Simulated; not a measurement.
Method: DFT PBE, scalar-relativistic, plane waves, PAW. All cells share a 420 eV cutoff and Γ-centred k meshes spaced about 0.3 Å⁻¹ or finer (0.25 for metals, 2π included). No spin polarisation.

These are static total energies at zero pressure.

Two relaxed structures of Cd2SO:

A.

```xyz
4
Lattice="3.9049 0.0000 0.0000 -1.9524 3.3817 0.0000 0.0000 0.0000 6.4128" Properties=species:S:1:pos:R:3 pbc="T T T"
Cd    0.0000    0.0000    3.4006
Cd    0.0000    2.2545    6.1880
S     0.0000    0.0000    0.8465
O     0.0000    2.2545    3.9808
```

B.

```xyz
4
Lattice="3.7824 0.0000 0.0000 -1.8912 3.2756 0.0000 0.0000 0.0000 6.1807" Properties=species:S:1:pos:R:3 pbc="T T T"
Cd    0.0000    2.1837    1.5862
Cd    1.8912    1.0919    4.5075
S     0.0000    0.0000    0.2476
O     0.0000    2.1837    3.7332
```

Question: Which form is favoured at zero pressure, and by what margin per atom?

Answer: A is lower, by 16 meV/atom. A has S and O ordered on wurtzite sites, space group P3m1 (No. 156), 21.2 Å³/atom and no gap on its mesh; B has space group P3m1 (No. 156), 19.1 Å³/atom and no gap. Counting O or S atoms around Cd (for each partner element, those within 1.25 times its shortest distance or 1.15 times the sum of covalent radii, where it is the nearest in units of that sum or under 1.3; a slash parts the counts of unlike sites), A has Cd 4 and B has Cd 4/6. The lower one is the more open, so pressure narrows the difference. Both come from trial cells of a structure search, whose lowest cell (Pna2_1, 20.9 Å³/atom) lies 69 meV/atom below the lower of the two.

The zero gap of P3m1 at 21.2 Å³/atom, P3m1 at 19.1 Å³/atom may come from the functional, which often closes small gaps. Trial moments fell under 0.15 μB along the way in P3m1; another start might hold them. Cells relaxed within their symmetry can be saddle points. Some structure types and database cells were kept out of the candidates from the start, so a known form may be missing.

Wall time of the runs, where recorded: PBE single point (4 runs, 4 atoms), 7 to 7.6 s each; PBE cell relaxation (3 runs, 4 to 16 atoms), 33 s to 5 min each. They ran on one thread of AMD EPYC 9R45 (Zen 5). Launch command: `dft run input.yaml --threads 1 --pin off --max-ram 2560MiB --backend cpu --events-out ev --progress --plain --runs-dir out`. The times give a sense of scale, and aren't a controlled comparison. The hosts were shared with other jobs. The program was a development build.
